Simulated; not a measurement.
Theory: DFT PBE, scalar-relativistic, plane waves, PAW. All cells share a 420 eV cutoff and Γ-centred k meshes spaced at most about 0.3 Å⁻¹ (about 0.25 or finer for metals, 2π included). No spin polarisation.

All energies are static (0 K, no zero-point motion).

Compare these two cells of MgGe5N, each relaxed at this level.

A.

```xyz
7
Lattice="2.1380 -4.8195 0.0000 2.1380 4.8195 0.0000 -0.7439 0.0000 6.0306" Properties=species:S:1:pos:R:3 pbc="T T T"
Mg    0.0000    0.0000    0.0000
Ge    2.1131    1.6017    1.5916
Ge    1.4189    1.6017    4.4391
Ge    1.4189   -1.6017    4.4391
Ge    2.1131   -1.6017    1.5916
Ge   -0.3720    0.0000    3.0153
N     2.1380    0.0000    0.0000
```

B.

```xyz
7
Lattice="4.7294 -3.3670 0.0000 4.7294 3.3670 0.0000 -0.3821 0.0000 4.5503" Properties=species:S:1:pos:R:3 pbc="T T T"
Mg    9.0347    0.0000    1.2024
Ge    2.6210    0.0000    4.3944
Ge    6.2930    0.0000    4.4566
Ge    4.8761    0.0000    1.7972
Ge    2.2058   -1.6375    2.2285
Ge    2.2058    1.6375    2.2285
N     1.5987    0.0000    1.2287
```

Question: Which is lower in energy, and by how much?

Answer: B is lower, by 27 meV/atom. A has space group C2/m (No. 12), 17.8 Å³/atom and no gap on its mesh; B has space group Cm (No. 8), 20.7 Å³/atom and no gap. Counting Ge or Mg atoms around N (for each partner element, those within 1.25 times its shortest distance or 1.15 times the sum of covalent radii, where it is the nearest in units of that sum or under 1.3; a plus sign parts groups by distance over the sum of covalent radii), A has N 2+4 and B has N 4. B holds Ge–Ge nets (shortest 2.61 Å); in A the shortest Ge–Ge distance is 2.68 Å, near bonding range too. The lower one is the more open, so pressure narrows the difference. Even the lower one lies +0.23 eV/atom against the reference forms of the elements (uncorrected), so neither is stable at this level. Both come from invented guesses. The lowest form computed isn't among them: it has space group P-6m2 (No. 187), 18.5 Å³/atom and lies 118 meV/atom below the best shown.

For metals, differences of a few meV/atom aren't resolved. Cells relaxed within their symmetry can be saddle points. Some candidate types were left out of the draw beforehand, so a known form may be missing.
